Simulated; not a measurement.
# As: levels along high-symmetry lines

```
As
1.0
     2.72930    0.00000    0.00000
     0.00000    2.72930    0.00000
     0.00000    0.00000    2.72930
As
1
Cartesian
  0.0000 0.0000 0.0000
```

The conventional cell has a = 2.729 Å, b = 2.729 Å, c = 2.729 Å, α = 90.00°, β = 90.00°, γ = 90.00°. Around As (atom 1) lie 6 As at 2.73 Å.

The cell was built from the sc type and relaxed in the same program, and has space group Pm-3m; it needn't be a known or the stable phase.

Computed with an electronic-structure code, DFT, r2SCAN, all-electron LAPW, scalar-relativistic.

Settings: a Γ-centred 13×13×13 k mesh, Fermi–Dirac smearing of 0.03 eV, basis error target 0.5 meV/atom, no spin polarisation.

Points in fractions of the reciprocal vectors of this cell: Γ (0, 0, 0), X (0, 0.5, 0), M (0.5, 0.5, 0), R (0.5, 0.5, 0.5). The path joins them by straight lines in the order Γ–X–M–Γ–R–X–R–M; legs that retrace an earlier one aren't tabulated. Energies are in eV from the Fermi level.

(1) Is there a gap?

(2) List the levels between -8 and 6 eV at the symmetry points.

Answers

(1) none: with an odd electron count and no spin polarisation the bands can't all be full, a metal in this set-up (spin order or a larger cell could open a gap).

(2) 
Γ: 4.14 (×3)
X: -7.12
M: -4.49 (×2), 2.93
R: -5.23, -2.07 (×3)

Time and hardware: the run behind this took 5.9 s of wall time on one thread (processor not recorded). Launch command: `dft run input.yaml --threads 1 --pin off --max-ram 2048MiB --backend cpu --events-out ev --progress --plain --runs-dir out`. The program was a development build.
